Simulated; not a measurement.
# Two states of SrCoWO6

```
W Sr O Co
1.0
     0.00902    3.80572    4.02180
     3.93636   -0.02847    4.05930
     3.90050    3.80736    0.00738
W Sr O Co
1 1 6 1
Direct
  0.99233 0.99929 0.99726
  0.25237 0.24586 0.26012
  0.76505 0.23766 0.24419
  0.24644 0.77501 0.24456
  0.24898 0.75928 0.74924
  0.72535 0.28898 0.72871
  0.23666 0.23185 0.76408
  0.75596 0.75891 0.24746
  0.51470 0.50330 0.47703
```

Single point with PBE, with U_eff = 2.41 eV on Co d, U_eff = 3.0 eV on W d (all-electron-ortho-atomic projectors). Cutoff 420 eV, PAW datasets, 4×4×4 (shifted by 0.5, 0.5, 0.5 steps) k mesh, fermi-dirac filling (width 0.1 eV).

State A: Co9 down (collinear spin). State B: no moments (no spin polarisation).

Q: Compare the two self-consistent states.

A: State A is lower by 42.7 meV an atom at zero smearing; in free energy at this smearing B lies +37.6 meV an atom from A.

```csv
state,free energy (meV/atom),largest moment in a small sphere (μB),net moment (μB/cell),gap on mesh (eV),pressure (GPa),largest force (eV/Å)
A,0.0,2.54,4.10,metal,-2.4,1.95
B,37.6,0.00,0.00,metal,-8.1,2.56
```

Origin: a cell with a point defect, so it need not be a known compound. Caveats: another magnetic order, which this cell may not hold, can open a gap; the k mesh is coarse if the cell is a metal; atoms or cell far from equilibrium; odd electron count without spin polarisation, so a magnetic state may lie lower.

Of two timed runs behind this (inputs of 9 atoms), the shorter needed 62 s of wall time and the longer 90 s, on 2 threads (processor not recorded). The program was a development build.
